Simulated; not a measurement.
A one-shot G0W0 calculation of ZrO2 built on the fluorite prototype with a PAW code, at the level G0W0@PBE with 180 empty bands, a screening cutoff of 180 eV and a 6×6×6 mesh. The geometry is the r2SCAN minimum.

The input:
```yaml
crystal:
  lattice:
    - [0.0, 2.5447135857, 2.5447135857]
    - [2.5447135857, 0.0, 2.5447135857]
    - [2.5447135857, 2.5447135857, 0.0]
  atoms:
    - { symbol: Zr, position: [0.0, 0.0, 0.0] }
    - { symbol: O, position: [0.25, 0.25, 0.25] }
    - { symbol: O, position: [0.75, 0.75, 0.75] }
kpoints:
  mp_grid: { grid: [6, 6, 6] }
hamiltonian:
  xc: pbe
scf:
  occupations: { method: fixed }
gw:
  n_empty_bands: 180
  ecut_chi: 180
  qp_bands: [v2, c2]
  qp_kpoints: band_edges
  screening: { model: godby_needs }
```

Wall time 24 s on 1 × NVIDIA H100 80GB HBM3 with 2 threads of AMD EPYC 7R13 Processor (Zen 3), on a shared host, load about 2.5 per core; peak host memory 1.9 GiB.

The output, standing remarks left out:
```
Pseudopotential: Zr, paw, valence charge 12, recommended cutoff 420 eV (normal)
Pseudopotential: O, paw, valence charge 6, recommended cutoff 420 eV (normal)
Functional definition: PBE
Crystal: 3 atoms, lattice volume = 32.957 Å³
Basis set: ecut = 420 eV, 645 PW (Γ)
Bands: 16, of which v1, the nominal top of the filled ones, is band 12 counted from 1 (11 counted from 0)
Symmetry: 48 space group operations
Space group: Fm-3m (ITA 225)
k-points: 16 of 216
preconditioner: auto → none  [insulator: Δε(μ)=3.393 eV  ℏωp=30.3 eV]
Free energy (F): -5323.814322 eV
Fermi energy:    12.157852 eV
--- G₀W₀: ω_p = 31.6876 eV, 216 q-points, 180 empty bands' worth ---
    ik  band        ε_KS         Σx   Σc(E_QP)       V_xc       Z   E_QP_lin       E_QP  E_QP is
     0    11     11.6249   -26.1003     4.4768   -21.0435  0.7858    11.0430    11.0448  root
     0    12     11.6249   -26.1003     4.4768   -21.0435  0.7858    11.0430    11.0448  root
     0    13     15.5187   -10.4398    -5.5473   -16.8849  0.8323    16.4195    16.4164  root
     0    14     15.5187   -10.4398    -5.5473   -16.8849  0.8323    16.4195    16.4164  root
     1    11     11.1807   -25.2149     4.2683   -20.3246  0.7878    10.5594    10.5588  root
     1    12     11.1807   -25.2149     4.2683   -20.3246  0.7878    10.5594    10.5588  root
     1    13     15.9612   -11.4646    -5.3858   -17.8007  0.8261    16.9161    16.9114  root
     1    14     15.9612   -11.4646    -5.3858   -17.8007  0.8261    16.9161    16.9114  root
     2    11     10.6352   -25.2158     4.4325   -20.0945  0.7876     9.9461     9.9464  root
     2    12     10.6352   -25.2158     4.4325   -20.0945  0.7876     9.9461     9.9464  root
     2    13     16.2795   -11.5502    -5.5387   -18.0892  0.8248    17.2855    17.2798  root
     2    14     16.2795   -11.5502    -5.5387   -18.0892  0.8248    17.2855    17.2798  root
     3    11     10.5171   -25.8976     4.7119   -20.4772  0.7846     9.8059     9.8087  root
     3    12     10.5171   -25.8976     4.7119   -20.4772  0.7846     9.8059     9.8087  root
     3    13     16.1554   -10.9034    -5.7191   -17.6125  0.8282    17.1499    17.1454  root
     3    14     16.1554   -10.9034    -5.7191   -17.6125  0.8282    17.1499    17.1454  root
     4    11     11.6642   -26.3288     4.5019   -21.2631  0.7853    11.0988    11.1004  root
     4    12     11.6642   -26.3288     4.5019   -21.2631  0.7853    11.0988    11.1004  root
     4    13     15.8147   -10.4749    -5.7059   -17.1230  0.8305    16.7607    16.7570  root
     4    14     16.1764   -11.8726    -5.3040   -18.1454  0.8238    17.1502    17.1452  root
     6    11     10.5518   -25.8080     4.6399   -20.4758  0.7843     9.8610     9.8596  root
     6    12     10.8865   -25.8297     4.5226   -20.6657  0.7859    10.2434    10.2451  root
     6    13     16.3055   -11.6299    -5.3336   -17.9252  0.8240    17.2721    17.2672  root
     6    14     16.3678   -10.9586    -5.8246   -17.8028  0.8261    17.3928    17.3874  root
     7    11     10.0552   -25.2284     4.6347   -19.8429  0.7866     9.3022     9.3044  root
     7    12     11.3475   -26.2951     4.5273   -21.1818  0.7855    10.7598    10.7614  root
     7    13     16.0242   -10.8890    -5.5051   -17.3285  0.8289    16.9629    16.9587  root
     7    14     16.6763   -11.9561    -5.5778   -18.5841  0.8209    17.7329    17.7265  root
     8    11     10.2426   -24.1979     4.2100   -19.2586  0.7940     9.5111     9.5134  root
     8    12     11.6919   -26.4758     4.5111   -21.4126  0.7852    11.1383    11.1398  root
     8    13     15.9822   -10.9052    -5.6021   -17.4643  0.8282    16.9432    16.9392  root
     8    14     16.5515   -12.4253    -5.3273   -18.7815  0.8191    17.5863    17.5804  root
     9    11     11.3177   -26.2026     4.4860   -21.1389  0.7855    10.7384    10.7400  root
     9    12     11.3177   -26.2026     4.4860   -21.1389  0.7855    10.7384    10.7400  root
     9    13     16.2484   -11.7231    -5.1546   -17.8033  0.8228    17.1787    17.1740  root
     9    14     16.4943   -10.6480    -6.0709   -17.7669  0.8260    17.5483    17.5423  root
  […]
```

The points are ik 0 = (0, 0, 0) (Γ), ik 1 = (0, 0, 1/6), ik 2 = (0, 0, 1/3), ik 3 = (0, 0, -1/2), ik 4 = (0, 1/6, 1/6), ik 6 = (0, 1/6, -1/2), ik 7 = (0, 1/6, -1/3), ik 8 = (0, 1/6, -1/6), ik 9 = (0, 1/3, 1/3), ik 10 = (0, 1/3, -1/2), ik 11 = (0, 1/3, -1/3), ik 12 = (0, -1/2, -1/2); band 12 is the last filled one.

G0W0 moves the gap on the mesh from 3.36 eV (PBE) to 4.74 eV (k = (0, -1/2, -1/2) to Γ). Renormalisation factors Z lie between 0.78 and 0.83. The G0W0 figures hold for the stated bands, cutoff and mesh and aren't extrapolated.

(Simulation; spin polarisation is off.)
